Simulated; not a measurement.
# LiAgSb: input and output

input.yaml

```yaml
crystal:
  lattice:
    - [4.359545, 0.031164, 0.180136]
    - [-2.152783, 3.781973, -0.022813]
    - [0.292234, 0.125987, 7.601853]
  atoms:
    - { symbol: Ag, position: [0.290384, 0.63839, 0.004202] }
    - { symbol: Ag, position: [0.662914, 0.36926, 0.501151] }
    - { symbol: Li, position: [0.982726, 0.000197, 0.157008] }
    - { symbol: Li, position: [0.014885, 0.013026, 0.645846] }
    - { symbol: Sb, position: [0.384913, 0.718652, 0.387269] }
    - { symbol: Sb, position: [0.657277, 0.280518, 0.858768] }
kpoints:
  mp_grid: { grid: [5, 5, 3], shift: [0.5, 0.0, 0.0] }
magnetization:
  spin_polarized: false
scf:
  occupations: { method: fermi_dirac }
  lower_state_search: "off"
  max_iter: 200
hamiltonian:
  pseudopotentials: { kind: paw }
  xc: pbe
basis:
  ecutwfc: 420
  fft_grid_basis: typed
output:
  forces: true
  stress: true
  eigenvalues: true
  populations: true
  elf: true
  write_potential: true
  volumetric_format: npy
  dos:
    e_range: [-12, 8]
    de: 0.05
    projected: { site_lists: { Ag: [Ag], Li: [Li], Sb: [Sb] } }
  write_density: true
checkpoint:
  read: saved_state
```

Run as

```sh
dft run input.yaml --threads 2 --pin off --max-ram 2560MiB --backend cpu --events-out ev --progress --plain --runs-dir out
```

The run starts from an earlier solution of this cell. 

Output (shortened):

```
Pseudopotentials: kind: paw
Pseudopotential: Ag, paw, valence charge 19, recommended cutoff 420 eV (normal), Ag.paw
Pseudopotential: Li, paw, valence charge 3, recommended cutoff 420 eV (normal), Li.paw
Pseudopotential: Sb, paw, valence charge 15, recommended cutoff 420 eV (normal), Sb.paw
Functional definition: PBE
  exchange = pbe_x(kappa = kappa, mu = beta*pi^2/3)
  correlation = pbe_c(beta = beta)
Crystal: 6 atoms, lattice volume = 125.611 Å³
Basis set: ecut = 420 eV, 2487 PW (Γ), exchange–correlation on 60×60×108 points (8 copies of the dense FFT grid, shifted against one another)
Bands: 45, of which v1, the nominal top of the filled ones, is band 37 counted from 1 (36 counted from 0)
Symmetry: 1 space group operations
Space group: P1 (ITA 1), of the structure as read, at distance tolerance 5.0e-5 Å
k-points: 38 of 75 (time reversal used)
Initial density: read from a saved state, or passed on in memory by an earlier SCF of this step, an earlier step, the calling program or the single point that the run made first
Functional: x = pbe(κ = 0.804, μ = 0.2195), c = pbe(β = 0.0667)
SCF iter   1: F=—  Δρ=5.57e-4  dr2=5.93e-4
SCF iter   2: F=—  Δρ=3.43e-4  dr2=2.49e-4
SCF iter   3: F=—  Δρ=1.09e-4  dr2=2.35e-5
SCF iter   4: F=—  Δρ=5.09e-5  dr2=5.07e-6
SCF iter   5: F=—  Δρ=1.92e-5  dr2=8.01e-7
SCF iter   6: F=-28560.4731 eV  Δρ=6.89e-6  dr2=9.10e-8
Free energy (F): -28560.4731 eV
Harris-Foulkes:  -28560.4731 eV  (|F-HF|=1.60e-8)
Internal energy: -28560.3747 eV  (E = F + TS)
E sigma→0 (E₀):  -28560.4239 eV
Entropy (-TS):   -0.0985 eV (-16.410 meV/atom)
Fermi energy:    9.6122 eV
--- Per-component energies (eV) ---
  E_band       = -1236.3723
  E_kinetic    = 1515.2425
  E_local      = -9955.5139  (includes V_loc(G=0)·N_el)
  E_nonlocal   = 817.6469
  E_hartree    = 4459.1235
  E_xc         = -669.7509
  E_vxc        = -692.4045  (∫ρ·V_xc dr)
  E_paw        = -16997.7908  (= ΣΔE_a)
  E_vpaw       = -1839.5869  (= ΣTr[D̂ρ^β])
  E_aug_tail   = 0.0007  (compensation charges beyond the density's cutoff)
  E_ewald      = -7729.3326
  E_smearing   = -0.0985  (= −TS)
--- Forces (eV/Å), atoms counted from 1 ---
  atom   1  Ag     0.3904    -0.3288     0.3039
  atom   2  Ag     1.1292    -0.0027     0.2501
  atom   3  Li     0.0983    -0.0469    -0.0256
  atom   4  Li    -0.0191    -0.0860     0.0141
  atom   5  Sb    -1.2010    -0.3400    -0.9362
  atom   6  Sb    -0.3978     0.8044     0.3936
--- Stress (GPa, compression-positive) ---
        4.5727      -0.8117      -0.1503
       -0.8117       6.4933      -1.1449
       -0.1503      -1.1449       1.2977
  P = ⅓ Tr σ = 4.1212 GPa (41.212 kbar)
```

Origin: a cell with some sites substituted, so it need not be a known compound. Caveats: the k mesh is coarse if the cell is a metal; atoms or cell far from equilibrium.

(1) What did the run cost?

Results:

(1) Cost: 28 s on 2 threads of Arm Neoverse N1 (shared host), peak memory 0.5 GiB (start from a saved density).
